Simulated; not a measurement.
**NaCu: convergence with k mesh**

Crystal: NaCu.

```
Na Cu
1.0
     2.94224    0.00000    0.00000
     0.00000    2.94224    0.00000
     0.00000    0.00000    4.04091
Na Cu
1 1
Direct
  0.99837 0.01031 0.99289
  0.49656 0.49655 0.49924
```

The cell was built by a generator and needn't be a form met in nature.

The cell isn't the ideal one: atoms moved at random, drawn with an rms of 0.05 Å.

* Program: an electronic-structure code
* Task: convergence study
* Functional: PBEsol
* Potentials or basis: built-in PAW
* Cutoff: 420 eV (not typed: the program's choice for these potentials)
* k mesh: 3 × 3 × 2
* Occupations: gaussian, width 0.05 eV
* Spin: no spin polarisation

These are the settings of the first run; the series varies k mesh, with any setting tied to it.

Hardware: 2 threads of Arm Neoverse V2 (shared host).

| k mesh | energy less the tightest run, at zero smearing (meV/atom) | pressure (GPa) | largest force (eV/Å) | SCF cycles | CPU time (s) | peak memory (GiB) |
| --- | --- | --- | --- | --- | --- | --- |
| 3 × 3 × 2 | -46.55 | 0.53 | 0.094 | 8 | 0.88 | 0.26 |
| 4 × 4 × 3 | 130.49 | 1.62 | 0.101 | 6 | 1.4 | 0.28 |
| 5 × 5 × 4 | -34.64 | 0.53 | 0.099 | 6 | 2.2 | 0.3 |
| 7 × 7 × 5 | -13.59 | 0.67 | 0.099 | 6 | 4.9 | 0.36 |
| 8 × 8 × 6 | 3.77 | 0.90 | 0.100 | 6 | 7.4 | 0.39 |
| 10 × 10 × 8 | 0.94 | 0.84 | 0.099 | 6 | 15 | 0.51 |
| 12 × 12 × 9 | -3.00 | 0.80 | 0.100 | 6 | 24 | 0.65 |
| 15 × 15 × 11 | 0.00 | 0.77 | 0.100 | 6 | 46 | 0.97 |

Against the tightest run, the pressure stays within 0.1 GPa from 10 × 10 × 8 on; the largest force stays within 0.005 eV/Å from 4 × 4 × 3 on. Not settled before the last step: the energy (to 1 meV/atom). Meshes of other sizes hit other points, so gaps and Fermi surfaces needn't settle smoothly. The tightest run that finished is the yardstick and may itself not be fully converged.

Caveat, for the tightest run too: the PAW data sets come from PBE, with cores solved anew for the run's functional, which leaves a small shift of forces and pressure.
